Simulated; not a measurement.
## BiSe4: competing structures

Level of theory: DFT PBE, scalar-relativistic, plane waves, PAW. All cells share a 420 eV cutoff and Γ-centred k meshes spaced at most about 0.3 Å⁻¹ (about 0.25 or finer for metals, 2π included). No spin polarisation.

The zero of energy is the elements' standard structures at the same level; no fitted shifts are applied.

These are static total energies at zero pressure. The comparison covers the computed candidates alone. The k mesh leaves some 4 meV/atom of noise in the energy of each metallic cell. No dispersion correction is applied, so the spacing and binding between layers, chains or molecules are poorly described (R-3m at 28.6 Å³/atom, R-3m at 26.0 Å³/atom), and this can change margins and order among such cells. These runs have no spin–orbit coupling, which can matter for Bi. In R-3m at 26.0 Å³/atom, I4/m at 33.9 Å³/atom, I4/m at 32.3 Å³/atom, I4/mmm, P-43m and others an odd number of electrons in the primitive cell allows no gap without spin; a larger cell or a magnetic state could open one. The reference form of Se is held partly by dispersion forces, which this level lacks.

Invented guesses were relaxed alike, and ends that match in structure were merged. ΔE counts from the first row. Coordination counts Se atoms around Bi (those within 1.25 times the shortest such distance or 1.15 times the sum of covalent radii, 1.27 where that leaves under three; a plus sign parts nearer from farther groups). The ends were matched against large subsets of the Crystallography Open Database and the Materials Project, so a missing match doesn't prove that a structure is unreported.

| # | reached from | type and space group | atoms | Å³/atom | coordination | ΔE (meV/atom) | gap on mesh (eV) | in databases |
| --- | --- | --- | --- | --- | --- | --- | --- | --- |
| 1 | a cell proposed by chemical analogy | P4/mcc (No. 124) | 10 | 28.4 | Bi 8 | 0 | 0.00 | no match |
| 2 | a cell proposed by chemical analogy | R-3m (No. 166) | 10 | 28.6 | Bi 6 | 31 | 0.00 | no match |
| 3 | a cell proposed by chemical analogy | R-3m (No. 166) | 5 | 26.0 | Bi 6 | 60 | 0.00 | no match |
| 4 | HoAu4 type (I4/m) | I4/m (No. 87) | 5 | 33.9 | Bi 4 | 143 | 0.00 | no match |
| 5 | YbAu4 type (I4/m) | I4/m (No. 87) | 5 | 32.3 | Bi 4 | 146 | 0.00 | no match |
| 6 | SrGa4 type (I4/mmm) | I4/mmm (No. 139) | 5 | 27.2 | Bi 2+8 | 344 | 0.00 | no match |
| 7 | SnI4 type (P-43m) | P-43m (No. 215) | 5 | 28.4 | Bi 4 | 523 | 0.00 | no match |
| 8 | random cell | Fd-3m (No. 227) | 10 | 28.5 | Bi 4 | 552 | 0.00 | no match |
| 9 | random cell | Im-3m (No. 229) | 5 | 30.1 | Bi 8 | 554 | 0.00 | no match |

The lowest: Space group P4/mcc (No. 124), tetragonal, a = 6.030 Å, c = 7.820 Å. Around Bi lie 8 Se at 3.10 Å; Se is surrounded by 1 Se at 2.37 Å and 2 Bi at 3.10 Å. Its energy over the elements is −0.08 eV/atom. Whether it is stable depends on the other phases of the system, which aren't compared here. An observed structure of this formula, if there is one, may be missing.

```yaml
crystal:
  lattice:
    - [6.02968, 0.00000, 0.00000]
    - [0.00000, 6.02968, 0.00000]
    - [0.00000, 0.00000, 7.82034]
  atoms:
    - { symbol: Bi, position: [0.00000, 0.00000, 0.75000] }
    - { symbol: Bi, position: [0.00000, 0.00000, 0.25000] }
    - { symbol: Se, position: [0.14717, 0.63026, 0.50000] }
    - { symbol: Se, position: [0.63026, 0.85283, 0.50000] }
    - { symbol: Se, position: [0.14717, 0.36974, 0.00000] }
    - { symbol: Se, position: [0.63026, 0.14717, 0.00000] }
    - { symbol: Se, position: [0.85283, 0.36974, 0.50000] }
    - { symbol: Se, position: [0.36974, 0.85283, 0.00000] }
    - { symbol: Se, position: [0.85283, 0.63026, 0.00000] }
    - { symbol: Se, position: [0.36974, 0.14717, 0.50000] }
```

The second: Space group R-3m (No. 166), trigonal, a = 4.144 Å, c = 57.592 Å. Around Bi lie 3 Se at 2.87 Å and 3 Se at 3.10 Å; Se on a site of symmetry 3m has 3 Bi at 2.87 Å; Se on a site of symmetry -3m has 6 Bi at 3.10 Å; Se on a second site of symmetry 3m has 3 Se at 2.67 Å and 3 Se at 2.90 Å; 2 more sites not described. Counting Se atoms around Bi, the first has Bi 8 and the second has Bi 6. The first holds Se–Se pairs (shortest 2.37 Å); in the second the shortest Se–Se distance is 2.67 Å, near bonding range too. Cells relaxed within their symmetry can be saddle points. Some structure types and database cells were kept out of the candidates from the start, so a known form may be missing.
